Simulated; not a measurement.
input.yaml

```yaml
crystal:
  lattice:
    - [2.8828876162, 0.0, 0.0]
    - [-1.4414438081, 2.4966539119, 0.0]
    - [0.0, 0.0, 4.8038852173]
  atoms:
    - { symbol: Pd, position: [0.3333333333, 0.6666666667, 0.25] }
    - { symbol: Pd, position: [0.6666666667, 0.3333333333, 0.75] }
hamiltonian:
  xc: pbe
  pseudopotentials:
    kind: paw
    paw:
      Pd: "pseudopotentials/Pd.paw"
basis:
  ecutwfc: 420
  fft_grid_basis: typed
kpoints:
  mp_grid: { grid: [21, 21, 11], shift: [0, 0, 0] }
magnetization:
  spin_polarized: false
scf:
  occupations: { method: fermi_dirac, width: 0.1 }
output:
  stress: true
```

and its output:

```
Engine: dft, x86_64-unknown-linux-gnu
Pseudopotentials: kind: paw
Pseudopotential: Pd, paw, valence charge 18, recommended cutoff 420 eV (normal) 
Functional definition: PBE
  parameter kappa = 0.804
  parameter beta = 0.06672455060314922
  exchange = pbe_x(kappa = kappa, mu = beta*pi^2/3)
  correlation = pbe_c(beta = beta)
Crystal: 2 atoms, lattice volume = 34.576 Å³
Basis set: ecut = 420 eV, 701 PW (Γ)
Bands: 22, of which v1, the nominal top of the filled ones, is band 18 counted from 1 (17 counted from 0)
Symmetry: 24 space group operations
Space group: P63/mmc (ITA 194), of the structure as read, at distance tolerance 3.3e-5 Å
k-points: 288 of 4851
Non-local potential: Pd, projectors of the file, l = 0: 2, l = 1: 2, l = 2: 2, l = 3: 1
PAW form: soft (Blöchl's): semilocal exchange-correlation on the pseudo side does not see the compensation charge
PAW one-centre angular grid: Pd, 590 points (default); XC on 64 Gauss nodes
Initial density: superposition of atomic densities (neutral atoms: chi_scale 0, normalization atom), corrected by the library's trained network
Initial wavefunctions: pseudopotential atomic-orbital guess
Functional: x = pbe(κ = 0.804, μ = 0.2195149727645171), c = pbe(β = 0.06672455060314922)
SCF iter   1: F=—  HF=-13945.532892 eV  |F-HF|=—  |Δ(HF+E_count)|=         —  Δρ=2.83e-3  dr2=6.49e-4  ethr=1.77e-3  ⟨swp⟩=5.0  Hψ=28311  notcnv=0
SCF iter   2: F=—  HF=-13945.533800 eV  |F-HF|=—  |Δ(HF+E_count)|=   9.08e-4  Δρ=1.42e-3  dr2=1.91e-4  ethr=1.80e-6  ⟨swp⟩=1.8  Hψ=10258  notcnv=0
SCF iter   3: F=—  HF=-13945.534244 eV  |F-HF|=—  |Δ(HF+E_count)|=   4.44e-4  Δρ=2.55e-4  dr2=1.33e-5  ethr=5.31e-7  ⟨swp⟩=2.0  Hψ=8540  notcnv=0
SCF iter   4: F=—  HF=-13945.534258 eV  |F-HF|=—  |Δ(HF+E_count)|=   1.37e-5  Δρ=5.85e-5  dr2=1.26e-6  ethr=3.69e-8  ⟨swp⟩=2.0  Hψ=8556  notcnv=0
SCF iter   5: F=—  HF=-13945.534258 eV  |F-HF|=—  |Δ(HF+E_count)|=   1.08e-7  Δρ=2.25e-5  dr2=1.33e-7  ethr=3.51e-9  ⟨swp⟩=2.4  Hψ=9005  notcnv=0
SCF iter   6: F=-13945.534258 eV  HF=-13945.534258 eV  |F-HF|=2.92e-9  |Δ(HF+E_count)|=   9.47e-9  Δρ=5.84e-6  dr2=9.38e-9  ethr=2.78e-10  ⟨swp⟩=4.0  Hψ=19484  notcnv=0
SCF 1 converged in 6 iterations: F = -13945.534258 eV  dr2 = 9.38e-9
SCF converged after 6 iterations
Free energy (F): -13945.534258 eV
Harris-Foulkes:  -13945.534258 eV  (|F-HF|=2.92e-9)
Internal energy: -13945.378761 eV  (E = F + TS)
E sigma→0 (E₀):  -13945.456509 eV
Entropy (-TS):   -0.155498 eV (-77.749 meV/atom)
Fermi energy:    15.958861 eV
--- Per-component energies (eV) ---
  E_band       = -393.746038
  E_kinetic    = 1022.125981
  E_local      = -3940.703797  (includes V_loc(G=0)·N_el)
  E_nonlocal   = 435.465377
  E_hartree    = 1583.894810
  E_xc         = -334.558223
  E_vxc        = -419.397599  (∫ρ·V_xc dr)
  E_paw        = -7500.678392  (= ΣΔE_a)
  E_vpaw       = -659.032103  (= ΣTr[D̂ρ^β])
  E_aug_tail   = 0.000377  (compensation charges beyond the density's cutoff)
  E_ewald      = -5210.924893
  E_smearing   = -0.155498  (= −TS)
  E_closure    = 0.000000  (closes the sum)
  Σ components = -13945.534258   (vs F -13945.534258, Δ=0.00e0)
--- Stress (GPa, compression-positive) ---
      -13.567348       0.000000       0.000000
        0.000000     -13.567348       0.000000
        0.000000       0.000000     -13.612692
  P = ⅓ Tr σ = -13.5825 GPa (-135.825 kbar)
```

Run time: the PBE equation of state behind this (2 atoms in its input) took 19 s of wall time on one thread (processor not recorded). The program was a development build.
